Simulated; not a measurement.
# ZnGeO3: the cell at several levels of theory, part 2 of 2

The system is ZnGeO3, LiNbO3 type, a generated structure that needn't be the ground state.

Plane waves. Earlier steps stand in the parts before.

## 3. r2SCAN: cell and atoms

It starts from the cell of step 2.

File input.yaml:

```yaml
crystal:
  lattice:
    - [2.5448656361, 1.4692788601, 4.4250720598]
    - [-2.5448656361, 1.4692788601, 4.4250720598]
    - [0.0, -2.9385577201, 4.4250720598]
  atoms:
    - { symbol: Zn, position: [0.7731313532, 0.7731313532, 0.7731313532] }
    - { symbol: Zn, position: [0.2731313532, 0.2731313532, 0.2731313532] }
    - { symbol: Ge, position: [0.4961807276, 0.4961807276, 0.4961807276] }
    - { symbol: Ge, position: [0.9961807276, 0.9961807276, -0.0038192724] }
    - { symbol: O, position: [0.6204295029, 0.2212760878, 0.8609823286] }
    - { symbol: O, position: [0.8609823286, 0.6204295029, 0.2212760878] }
    - { symbol: O, position: [0.1204295029, 0.3609823286, 0.7212760878] }
    - { symbol: O, position: [0.2212760878, 0.8609823286, 0.6204295029] }
    - { symbol: O, position: [0.7212760878, 0.1204295029, 0.3609823286] }
    - { symbol: O, position: [0.3609823286, 0.7212760878, 0.1204295029] }
kpoints:
  mp_grid: { grid: [6, 6, 6] }
hamiltonian:
  xc: r2scan
scf:
  occupations: { method: fermi_dirac, width: 0.02 }
relax:
  f_tol: 0.005
  cell: {}
```

The run is started by

```
> dft run input.yaml --threads 2 --pin off --max-ram 20275MiB --backend cpu --events-out ev --progress --plain --runs-dir out
```

Output:

```text
Engine: dft, x86_64-unknown-linux-gnu
Pseudopotentials: kind: paw
Pseudopotential: Zn, paw, valence charge 12, recommended cutoff 500 eV (meta_gga), Zn.paw
Pseudopotential: Ge, paw, valence charge 14, recommended cutoff 500 eV (meta_gga), Ge.paw
Pseudopotential: O, paw, valence charge 6, recommended cutoff 500 eV (meta_gga), O.paw
Functional definition: r2SCAN
  parameter k0 = 0.174
  parameter k1 = 0.065
  parameter a1 = 4.9479
  exchange = r2scan_x(k0 = k0, k1 = k1, a1 = a1)
  correlation = r2scan_c
Crystal: 10 atoms, lattice volume = 99.275 Å³
Basis set: ecut = 500 eV, 2537 PW (Γ), exchange–correlation on 160×160×160 points (64 copies of the dense FFT grid, shifted against one another)
Bands: 54, of which v1, the nominal top of the filled ones, is band 44 counted from 1 (43 counted from 0)
Symmetry: 6 space group operations
Space group: R3c (ITA 161), of the structure as read, at distance tolerance 4.6e-5 Å
k-points: 32 of 216 (time reversal used)
Non-local potential: Zn, projectors of the file, l = 0: 2, l = 1: 2, l = 2: 3, l = 3: 1
Non-local potential: Ge, projectors of the file, l = 0: 2, l = 1: 2, l = 2: 3, l = 3: 1
Non-local potential: O, projectors of the file, l = 0: 2, l = 1: 2, l = 2: 1
PAW form: soft (Blöchl's): semilocal exchange-correlation on the pseudo side does not see the compensation charge
PAW frozen core: Zn, regenerated for the run's functional (the file was generated under x = pbe(κ = 0.804, μ = 0.2195149727645171), c = pbe(β = 0.06672455060314922))
PAW frozen core: Ge, regenerated for the run's functional (the file was generated under x = pbe(κ = 0.804, μ = 0.2195149727645171), c = pbe(β = 0.06672455060314922))
PAW frozen core: O, regenerated for the run's functional (the file was generated under x = pbe(κ = 0.804, μ = 0.2195149727645171), c = pbe(β = 0.06672455060314922))
PAW one-centre angular grid: Zn, 590 points (default); XC on 261 of its mesh's 2673 points in the sphere
PAW one-centre angular grid: Ge, 590 points (default); XC on 160 Gauss nodes
PAW one-centre angular grid: O, 302 points (default); XC on 160 Gauss nodes
Initial density: superposition of atomic densities (neutral atoms: chi_scale 0, normalization atom), corrected by the library's trained network
Initial wavefunctions: pseudopotential atomic-orbital guess
Functional: x = r2scan, c = r2scan; τ floored in thin density (d = 2e-4 eV/Å³)
SCF iter   1: F=—  HF=-18669.683149 eV  |F-HF|=—  |Δ(HF+E_count)|=         —  Δρ=1.67e-2  dr2=1.42e-1  dr2_τ=3.57e-1  ethr=1.77e-3  ⟨swp⟩=6.0  Hψ=6896  notcnv=0  defer=13
preconditioner: auto → Resta (q_TF=auto, 2.674 Å⁻¹)  ε∞=4.2  [insulator: Δε(μ)=2.006 eV  Ē_g=19.397 eV  σ=0.020 eV  W_gap=1.00  n_scr=26 (ndim 8)  ℏωp=35.0 eV  f_vac=0.003  D(μ)=0.00/eV (n_scr^D=0)  ε∞_Penn≈4.2]
SCF iter   2: F=—  HF=-18669.829623 eV  |F-HF|=—  |Δ(HF+E_count)|=   1.46e-1  Δρ=6.39e-3  dr2=2.57e-2  dr2_τ=1.38e-3  ethr=1.61e-4  ⟨swp⟩=2.2  Hψ=3204  notcnv=0  defer=156
SCF iter   3: F=—  HF=-18669.826830 eV  |F-HF|=—  |Δ(HF+E_count)|=   2.79e-3  Δρ=4.42e-3  dr2=8.94e-3  dr2_τ=5.41e-4  ethr=2.93e-5  ⟨swp⟩=2.0  Hψ=2570  notcnv=0  defer=92
automatic band count: iteration 3 solves 52 bands in place of 54: the levels show a gap, and the empty bands left out lie too high to hold charge; the band table lists the bands solved (type scf.n_extra_bands for more)
SCF iter   4: F=—  HF=-18669.826037 eV  |F-HF|=—  |Δ(HF+E_count)|=   7.93e-4  Δρ=5.49e-4  dr2=1.56e-4  dr2_τ=5.14e-5  ethr=1.02e-5  ⟨swp⟩=2.0  Hψ=2418  notcnv=0  defer=92
SCF iter   5: F=—  HF=-18669.826100 eV  |F-HF|=—  |Δ(HF+E_count)|=   6.30e-5  Δρ=1.84e-4  dr2=1.85e-5  dr2_τ=1.91e-6  ethr=1.78e-7  ⟨swp⟩=2.0  Hψ=2711  notcnv=0  defer=92
SCF iter   6: F=—  HF=-18669.826120 eV  |F-HF|=—  |Δ(HF+E_count)|=   2.02e-5  Δρ=9.86e-5  dr2=4.53e-6  dr2_τ=5.45e-7  ethr=2.10e-8  ⟨swp⟩=2.0  Hψ=2978  notcnv=0  defer=92
SCF iter   7: F=—  HF=-18669.826119 eV  |F-HF|=—  |Δ(HF+E_count)|=   1.30e-6  Δρ=1.86e-5  dr2=3.09e-7  dr2_τ=1.32e-8  ethr=5.14e-9  ⟨swp⟩=2.0  Hψ=2962  notcnv=0  defer=92
SCF iter   8: F=-18669.826119 eV  HF=-18669.826119 eV  |F-HF|=5.60e-10  |Δ(HF+E_count)|=   2.05e-7  Δρ=5.71e-6  dr2=2.36e-8  dr2_τ=1.86e-9  ethr=1.14e-10  ⟨swp⟩=4.8  Hψ=5755  notcnv=0
SCF 1 converged in 8 iterations: F = -18669.826119 eV  dr2 = 2.36e-8
relax step   1: F+E_penalty+E_count = -18669.82611922 eV  Δ(F+E_penalty+E_count) = +0.000e0 eV  max|allowed force component| = 1.249e-1 eV/Å  Δτ_max = 0.0000 Å  P = -9.376 GPa  Ω = 99.275 Å³  (8 SCF iters, dr2 threshold 1.00e-7 eV, accepted)
Crystal: 10 atoms, lattice volume = 96.595 Å³
Basis set: ecut = 500 eV, 2451 PW (Γ), exchange–correlation on 160×160×160 points (64 copies of the dense FFT grid, shifted against one another)
Initial density: handed on by an earlier stage of this run
Initial wavefunctions: those handed on with the density
iter 1 solved again at ethr=1.51e-5 eV; its pass at ethr=3.10e-3 eV (dr2=1.33e-2 eV) is discarded
SCF iter   1: F=—  HF=-18669.913088 eV  |F-HF|=—  |Δ(HF+E_count)|=         —  Δρ=4.26e-3  dr2=1.30e-2  dr2_τ=3.65e-2  ethr=1.51e-5  ⟨swp⟩=2.6  Hψ=7176  notcnv=0
automatic band count: iteration 1 solves 51 bands in place of 54: the levels show a gap, and the empty bands left out lie too high to hold charge; the band table lists the bands solved (type scf.n_extra_bands for more)
preconditioner: auto → Resta (q_TF=auto, 2.686 Å⁻¹)  ε∞=4.7  [insulator: Δε(μ)=2.232 eV  Ē_g=18.464 eV  σ=0.020 eV  W_gap=1.00  n_scr=26 (ndim 8)  ℏωp=35.4 eV  f_vac=0.002  D(μ)=0.00/eV (n_scr^D=0)  ε∞_Penn≈4.7]
SCF iter   2: F=—  HF=-18669.941792 eV  |F-HF|=—  |Δ(HF+E_count)|=   2.87e-2  Δρ=1.99e-3  dr2=3.10e-3  dr2_τ=1.22e-4  ethr=1.48e-5  ⟨swp⟩=2.8  Hψ=2995  notcnv=0
SCF iter   3: F=—  HF=-18669.941735 eV  |F-HF|=—  |Δ(HF+E_count)|=   5.75e-5  Δρ=1.02e-3  dr2=6.59e-4  dr2_τ=7.28e-5  ethr=3.52e-6  ⟨swp⟩=2.0  Hψ=2880  notcnv=0
SCF iter   4: F=—  HF=-18669.941523 eV  |F-HF|=—  |Δ(HF+E_count)|=   2.12e-4  Δρ=4.21e-4  dr2=9.87e-5  dr2_τ=6.98e-6  ethr=7.49e-7  ⟨swp⟩=2.0  Hψ=2471  notcnv=0
SCF iter   5: F=—  HF=-18669.941545 eV  |F-HF|=—  |Δ(HF+E_count)|=   2.20e-5  Δρ=1.50e-4  dr2=2.21e-5  dr2_τ=1.48e-6  ethr=1.12e-7  ⟨swp⟩=2.0  Hψ=2854  notcnv=0
SCF iter   6: F=—  HF=-18669.941539 eV  |F-HF|=—  |Δ(HF+E_count)|=   5.58e-6  Δρ=5.30e-5  dr2=1.63e-6  dr2_τ=5.77e-8  ethr=2.51e-8  ⟨swp⟩=2.0  Hψ=3040  notcnv=0
SCF iter   7: F=-18669.941539 eV  HF=-18669.941539 eV  |F-HF|=2.76e-7  |Δ(HF+E_count)|=   8.19e-9  Δρ=2.77e-5  dr2=5.02e-7  dr2_τ=4.82e-8  ethr=1.14e-9  ⟨swp⟩=4.0  Hψ=5917  notcnv=0
SCF 2 converged in 7 iterations: F = -18669.941539 eV  dr2 = 5.02e-7
relax step   2: F+E_penalty+E_count = -18669.94153915 eV  Δ(F+E_penalty+E_count) = -1.154e-1 eV  max|allowed force component| = 7.398e-2 eV/Å  Δτ_max = 0.0041 Å  P = -4.017 GPa  Ω = 96.595 Å³  energy of the carried Pulay correction = +2.138e-3 eV  (7 SCF iters, dr2 threshold 1.00e-6 eV, accepted)
Crystal: 10 atoms, lattice volume = 94.720 Å³
Basis set: ecut = 500 eV, 2379 PW (Γ), exchange–correlation on 160×160×160 points (64 copies of the dense FFT grid, shifted against one another)
iter 1 solved again at ethr=9.20e-6 eV; its pass at ethr=3.10e-3 eV (dr2=8.09e-3 eV) is discarded
SCF iter   1: F=—  HF=-18669.952782 eV  |F-HF|=—  |Δ(HF+E_count)|=         —  Δρ=3.64e-3  dr2=8.45e-3  dr2_τ=2.92e-2  ethr=9.20e-6  ⟨swp⟩=2.8  Hψ=6868  notcnv=0
automatic band count: iteration 1 solves 51 bands in place of 54: the levels show a gap, and the empty bands left out lie too high to hold charge; the band table lists the bands solved (type scf.n_extra_bands for more)
preconditioner: auto → Resta (q_TF=auto, 2.695 Å⁻¹)  ε∞=4.7  [insulator: Δε(μ)=2.448 eV  Ē_g=18.670 eV  σ=0.020 eV  W_gap=1.00  n_scr=26 (ndim 8)  ℏωp=35.8 eV  f_vac=0.002  D(μ)=0.00/eV (n_scr^D=0)  ε∞_Penn≈4.7]
SCF iter   2: F=—  HF=-18669.967241 eV  |F-HF|=—  |Δ(HF+E_count)|=   1.45e-2  Δρ=1.61e-3  dr2=1.74e-3  dr2_τ=9.02e-5  ethr=9.20e-6  ⟨swp⟩=2.0  Hψ=2945  notcnv=0
SCF iter   3: F=—  HF=-18669.967240 eV  |F-HF|=—  |Δ(HF+E_count)|=   2.83e-7  Δρ=7.21e-4  dr2=3.02e-4  dr2_τ=3.08e-5  ethr=1.98e-6  ⟨swp⟩=2.0  Hψ=2840  notcnv=0
SCF iter   4: F=—  HF=-18669.967163 eV  |F-HF|=—  |Δ(HF+E_count)|=   7.70e-5  Δρ=3.14e-4  dr2=4.86e-5  dr2_τ=3.98e-6  ethr=3.43e-7  ⟨swp⟩=2.0  Hψ=2477  notcnv=0
SCF iter   5: F=—  HF=-18669.967175 eV  |F-HF|=—  |Δ(HF+E_count)|=   1.23e-5  Δρ=9.71e-5  dr2=8.45e-6  dr2_τ=4.72e-7  ethr=5.52e-8  ⟨swp⟩=2.4  Hψ=2973  notcnv=0
SCF iter   6: F=-18669.967174 eV  HF=-18669.967175 eV  |F-HF|=2.73e-7  |Δ(HF+E_count)|=   7.19e-7  Δρ=3.61e-5  dr2=6.99e-7  dr2_τ=3.28e-8  ethr=1.14e-9  ⟨swp⟩=3.0  Hψ=6358  notcnv=0
SCF 3 converged in 6 iterations: F = -18669.967174 eV  dr2 = 6.99e-7
relax step   3: F+E_penalty+E_count = -18669.96717446 eV  Δ(F+E_penalty+E_count) = -2.564e-2 eV  max|allowed force component| = 8.321e-2 eV/Å  Δτ_max = 0.0067 Å  P = +0.442 GPa  Ω = 94.720 Å³  energy of the carried Pulay correction = +3.669e-3 eV  (6 SCF iters, dr2 threshold 1.00e-6 eV, accepted)
[... 9 lines left out ...]
relax step   4: F+E_penalty+E_count = -18669.96803476 eV  Δ(F+E_penalty+E_count) = -8.603e-4 eV  max|allowed force component| = 6.296e-2 eV/Å  Δτ_max = 0.0019 Å  P = +0.076 GPa  Ω = 94.831 Å³  energy of the carried Pulay correction = +3.577e-3 eV  (4 SCF iters, dr2 threshold 1.00e-6 eV, accepted)
[... 12 lines left out ...]
relax step   5: F+E_penalty+E_count = -18669.96869743 eV  Δ(F+E_penalty+E_count) = -6.627e-4 eV  max|allowed force component| = 7.252e-2 eV/Å  Δτ_max = 0.0171 Å  P = +0.085 GPa  Ω = 94.744 Å³  energy of the carried Pulay correction = +3.649e-3 eV  (7 SCF iters, dr2 threshold 2.48e-7 eV, accepted)
[... 10 lines left out ...]
relax step   6: F+E_penalty+E_count = -18669.96952447 eV  Δ(F+E_penalty+E_count) = -8.270e-4 eV  max|allowed force component| = 1.128e-2 eV/Å  Δτ_max = 0.0040 Å  P = -0.030 GPa  Ω = 94.808 Å³  energy of the carried Pulay correction = +3.597e-3 eV  (5 SCF iters, dr2 threshold 3.29e-7 eV, accepted)
[... 10 lines left out ...]
relax step   7: F+E_penalty+E_count = -18669.96955453 eV  Δ(F+E_penalty+E_count) = -3.006e-5 eV  max|allowed force component| = 4.834e-3 eV/Å  Δτ_max = 0.0009 Å  P = +0.003 GPa  Ω = 94.792 Å³  energy of the carried Pulay correction = +3.610e-3 eV  (5 SCF iters, dr2 threshold 7.95e-9 eV, accepted)
Initial wavefunctions: pseudopotential atomic-orbital guess (no wavefunctions were taken with the density)
iter 1 solved again at ethr=1.57e-8 eV; its pass at ethr=3.10e-3 eV (dr2=1.38e-5 eV) is discarded
SCF iter   1: F=—  HF=-18669.965726 eV  |F-HF|=—  |Δ(HF+E_count)|=         —  Δρ=1.61e-4  dr2=2.84e-6  dr2_τ=9.63e-6  ethr=1.57e-8  ⟨swp⟩=3.1  Hψ=11978  notcnv=0
preconditioner: auto → Resta (q_TF=auto, 2.695 Å⁻¹)  ε∞=4.3  [insulator: Δε(μ)=2.455 eV  Ē_g=19.777 eV  σ=0.020 eV  W_gap=1.00  n_scr=26 (ndim 8)  ℏωp=35.8 eV  f_vac=0.002  D(μ)=0.00/eV (n_scr^D=0)  ε∞_Penn≈4.3]
SCF iter   2: F=—  HF=-18669.965732 eV  |F-HF|=—  |Δ(HF+E_count)|=   5.76e-6  Δρ=9.47e-5  dr2=1.66e-6  dr2_τ=6.92e-7  ethr=3.22e-9  ⟨swp⟩=2.0  Hψ=3136  notcnv=0
SCF iter   3: F=—  HF=-18669.965733 eV  |F-HF|=—  |Δ(HF+E_count)|=   1.20e-6  Δρ=2.10e-5  dr2=5.99e-8  dr2_τ=4.78e-8  ethr=1.88e-9  ⟨swp⟩=2.0  Hψ=2536  notcnv=0
SCF iter   4: F=—  HF=-18669.965733 eV  |F-HF|=—  |Δ(HF+E_count)|=   7.21e-8  Δρ=3.84e-6  dr2=8.96e-9  dr2_τ=9.97e-10  ethr=6.80e-11  ⟨swp⟩=2.1  Hψ=2855  notcnv=0
SCF iter   5: F=—  HF=-18669.965733 eV  |F-HF|=—  |Δ(HF+E_count)|=   1.48e-9  Δρ=1.54e-6  dr2=8.45e-10  dr2_τ=2.39e-11  ethr=1.02e-11  ⟨swp⟩=2.0  Hψ=3136  notcnv=0
SCF iter   6: F=—  HF=-18669.965733 eV  |F-HF|=—  |Δ(HF+E_count)|=   2.87e-9  Δρ=5.42e-7  dr2=1.00e-10  dr2_τ=2.75e-11  ethr=1.00e-12  ⟨swp⟩=3.2  Hψ=7236  notcnv=0
SCF iter   7: F=-18669.965733 eV  HF=-18669.965733 eV  |F-HF|=1.09e-11  |Δ(HF+E_count)|=  7.28e-12  Δρ=2.40e-7  dr2=2.97e-11  dr2_τ=6.39e-12  ethr=1.00e-12  ⟨swp⟩=4.0  Hψ=6043  notcnv=0
SCF 8 converged in 7 iterations: F = -18669.965733 eV  dr2 = 2.97e-11
relax step   8: F+E_penalty+E_count = -18669.96573324 eV  Δ(F+E_penalty+E_count) = +3.821e-3 eV  max|allowed force component| = 4.796e-3 eV/Å  Δτ_max = 0.0000 Å  P = +0.019 GPa  Ω = 94.792 Å³  stress off target by 2.46e-2 GPa  SCF on the basis re-selected at this cell (its energy is not comparable with the rows above)  (7 SCF iters)
basis re-selected at this cell: Δ(F+E_penalty+E_count) = +3.821e-3 eV, ΔP = +0.016 GPa vs the last step (what re-selecting the basis moved, of the pressure what is left beyond the Pulay correction that the steps carried, after the strain that the cell walked since its last selection, with what the two solves' SCF thresholds leave and, on support functions, any second-order correction that the steps lacked; it is no measure of the basis error at this ecutwfc). This SCF's stress stands 2.46e-2 GPa from its target on what of the cell is left free (relax.cell.stress_tol is 5.00e-2 GPa) and its largest allowed force component is 4.80e-3 eV/Å (relax.f_tol is 5.00e-3 eV/Å): within both
SCF converged after 7 iterations
Free energy (F): -18669.965733 eV
Harris-Foulkes:  -18669.965733 eV  (|F-HF|=1.09e-11)
Internal energy: -18669.965733 eV  (E = F + TS)
E sigma→0 (E₀):  -18669.965733 eV
Fermi energy:    10.830481 eV
--- Per-component energies (eV) ---
  E_band       = -80.510673
  E_kinetic    = 1551.669867
  E_local      = -8880.303816  (includes V_loc(G=0)·N_el)
  E_nonlocal   = 2391.580833
  E_hartree    = 3710.177061
  E_xc         = -824.290005
  E_vxc        = -873.059766  (∫ρ·V_xc dr)
  E_paw        = -8758.499371  (= ΣΔE_a)
  E_vpaw       = -1743.448082  (= ΣTr[D̂ρ^β])
  E_aug_tail   = 0.006137  (compensation charges beyond the density's cutoff)
  E_vtau       = 52.690139  (kinetic-family band-sum trace: ∫τ·v_τ [+ j·A + Jᵃ·Aᵃ] dr)
  E_ewald      = -7857.578025
  E_core_change = -2.728414  (= ΣΔE_core)
  E_smearing   = -0.000000  (= −TS)
  E_closure    = -0.000000  (closes the sum)
  Σ components = -18669.965733   (vs F -18669.965733, Δ=0.00e0)
--- Forces (eV/Å), atoms counted from 1 ---
  atom   1  Zn     0.00000000    -0.00000000    -0.00396188
  atom   2  Zn    -0.00000000    -0.00000000    -0.00396188
  atom   3  Ge     0.00000000     0.00000000     0.00479836
  atom   4  Ge    -0.00000000     0.00000000     0.00479836
  atom   5  O     -0.00108566    -0.00024693    -0.00027539
  atom   6  O      0.00075668    -0.00081675    -0.00027539
  atom   7  O     -0.00075668    -0.00081675    -0.00027539
  atom   8  O      0.00032899     0.00106367    -0.00027539
  atom   9  O      0.00108566    -0.00024693    -0.00027539
  atom  10  O     -0.00032899     0.00106367    -0.00027539
  max |Σ_I F_I| component: 2.06e-5 eV/Å
--- Stress (GPa, compression-positive) ---
        0.016024      -0.000000      -0.000000
       -0.000000       0.016024       0.000000
        0.000000       0.000000       0.024621
  P = ⅓ Tr σ = 0.0189 GPa (0.189 kbar)
--- Relaxed structure (7 steps of the walk, 7 accepted, 1 SCFs on fresh bases) ---
  F+E_penalty+E_count = -18669.96573324 eV   max|allowed force component| = 4.796e-3 eV/Å   (the final SCF, on the basis selected at the relaxed cell)
  cell:  # Å, volume = 94.7923 Å³
    - [2.5079215798712466, 1.4479491992615223, 4.350653922998584]
    - [-2.5079215798712466, 1.4479491992615223, 4.350653922998584]
    - [-9.470073715434477e-34, -2.8958983984738853, 4.350653923014945]
  atoms:
    - { symbol: Zn, position: [0.7717054714153909, 0.7717054714153909, 0.7717054714153909] }
    - { symbol: Zn, position: [0.2717054714153909, 0.2717054714153909, 0.271705471415391] }
    - { symbol: Ge, position: [0.49537700881023333, 0.49537700881023333, 0.4953770088102334] }
    - { symbol: Ge, position: [0.9953770088102334, 0.9953770088102334, -0.004622991189766612] }
    - { symbol: O, position: [0.6224634659672446, 0.22332990987328172, 0.8591241440338493] }
    - { symbol: O, position: [0.8591241440338493, 0.6224634659672446, 0.2233299098732816] }
    - { symbol: O, position: [0.1224634659672445, 0.3591241440338493, 0.7233299098732817] }
    - { symbol: O, position: [0.22332990987328172, 0.8591241440338493, 0.6224634659672447] }
    - { symbol: O, position: [0.7233299098732817, 0.1224634659672445, 0.35912414403384924] }
    - { symbol: O, position: [0.3591241440338493, 0.7233299098732817, 0.12246346596724478] }
```

Run time: 82 s. Hardware: 2 threads of AMD EPYC 7R13 (Zen 3), shared host; peak memory 0.9 GiB.

Step by step:

```
step  energy change (meV/atom)  largest force (eV/Å)  pressure (GPa)  volume (Å³/atom)
   1                       0.0                0.1249           -9.38             9.928
   2                     -11.5                0.0740           -4.02             9.660
   3                     -14.1                0.0832            0.44             9.472
   4                     -14.2                0.0630            0.08             9.483
   5                     -14.3                0.0725            0.08             9.474
   6                     -14.3                0.0113           -0.03             9.481
   7                     -14.3                0.0048            0.00             9.479
   8                     -14.0                0.0048            0.02             9.479
```

Step 8 solves the same cell on a plane-wave basis chosen anew, so the energy can jump there without a move.

The table lists every geometry solved, with passes on a fresh basis, whose energies don't compare exactly with the rows above.

```
                       before   after   change
                a (Å)   5.090   5.016  -1.45 %
                c (Å)  13.275  13.052  -1.68 %
     volume (Å³/atom)   9.928   9.479  -4.52 %
shortest distance (Å)   1.898   1.872  -1.38 %
          space group     R3c     R3c     same
```

## 4. The cells side by side

The summary covers parts 1 to 2.

| level | a (Å) | c (Å) | volume (Å³/atom) | space group | SCF geometries |
| --- | --- | --- | --- | --- | --- |
| PBE | 5.090 | 13.275 | 9.928 | R3c | 14 |
| r2SCAN | 5.016 | 13.052 | 9.479 | R3c | 8 |

From the start to the first minimum the volume moved by +26.6 %. The volume runs from r2SCAN (least) to PBE (most), a spread of 4.7 %, or 1.6 % in length if all axes shared it alike.
